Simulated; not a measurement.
All numbers below come from an electronic-structure code, DFT PBE, scalar-relativistic, plane waves, PAW. Settings: cutoff 420 eV, Γ-centred meshes spaced at most about 0.3 Å⁻¹, and about 0.25 Å⁻¹ or finer for metals (2π included), Gaussian smearing. No spin polarisation.

Temperature and zero-point effects are left out.

Compare these two cells of LuBeSi₄, each relaxed at this level.

A.

```cif
data_structure
_symmetry_space_group_name_H-M 'F-43m'
_symmetry_Int_Tables_number 216
_cell_length_a 7.1531
_cell_length_b 7.1531
_cell_length_c 7.1531
_cell_angle_alpha 90.000
_cell_angle_beta 90.000
_cell_angle_gamma 90.000
_cell_volume 366.00
loop_
_atom_site_label
_atom_site_type_symbol
_atom_site_symmetry_multiplicity
_atom_site_Wyckoff_symbol
_atom_site_fract_x
_atom_site_fract_y
_atom_site_fract_z
_atom_site_occupancy
Lu1 Lu 4 a 0.00000 0.00000 0.00000 1
Be1 Be 4 d 0.25000 0.25000 0.75000 1
Si1 Si 16 e 0.87606 0.37606 0.87606 1
```

B.

```cif
data_structure
_symmetry_space_group_name_H-M 'P4mm'
_symmetry_Int_Tables_number 99
_cell_length_a 4.9576
_cell_length_b 4.9576
_cell_length_c 4.5744
_cell_angle_alpha 90.000
_cell_angle_beta 90.000
_cell_angle_gamma 90.000
_cell_volume 112.43
loop_
_atom_site_label
_atom_site_type_symbol
_atom_site_symmetry_multiplicity
_atom_site_Wyckoff_symbol
_atom_site_fract_x
_atom_site_fract_y
_atom_site_fract_z
_atom_site_occupancy
Lu1 Lu 1 b 0.50000 0.50000 0.71981 1
Be1 Be 1 a 0.00000 0.00000 0.87515 1
Si1 Si 4 d 0.75218 0.75218 0.22404 1
```

Problem. Which form is favoured at zero pressure, and by what margin per atom?

Solution. A is lower, by 131 meV/atom. A has space group F-43m (No. 216), 15.2 Å³/atom and no gap on its mesh; B has space group P4mm (No. 99), 18.7 Å³/atom and no gap. Counting Si atoms around Be and Lu (those within 1.25 times the shortest such distance or 1.15 times the sum of covalent radii; the shortest distance is added where it is long for a bond), A has Lu 12, Be 12 from 3.0 Å and B has Lu 8, Be 4. A holds Si–Si bonds in all directions (shortest 2.51 Å); B holds Si–Si nets (shortest 2.46 Å). The denser one is the lower, and pressure would at first widen the difference. Even the lower one lies +0.12 eV/atom against the reference forms of the elements (uncorrected), so neither is stable at this level. In A, around Lu lie 12 Si at 2.97 Å and 4 Be at 3.10 Å; Be has 12 Si at 2.96 Å and 4 Lu at 3.10 Å; around Si lie 6 Si at 2.51–2.55 Å, 3 Be at 2.96 Å and 3 Lu at 2.97 Å. In B, Lu has 8 Si at 2.88–2.91 Å and 4 Be at 3.58 Å; Be is surrounded by 4 Si at 2.36 Å, 4 Si at 3.45 Å and 4 Lu at 3.58 Å; around Si lie 1 Be at 2.36 Å, 4 Si at 2.46–2.50 Å and 2 Lu at 2.88–2.91 Å. Both come from invented guesses. The lowest form computed isn't among them: it has space group P4/mmm (No. 123), 16.4 Å³/atom and lies 165 meV/atom below the best shown.

Cells relaxed within their symmetry can be saddle points. Some candidate types were left out of the draw beforehand, so a known form may be missing.
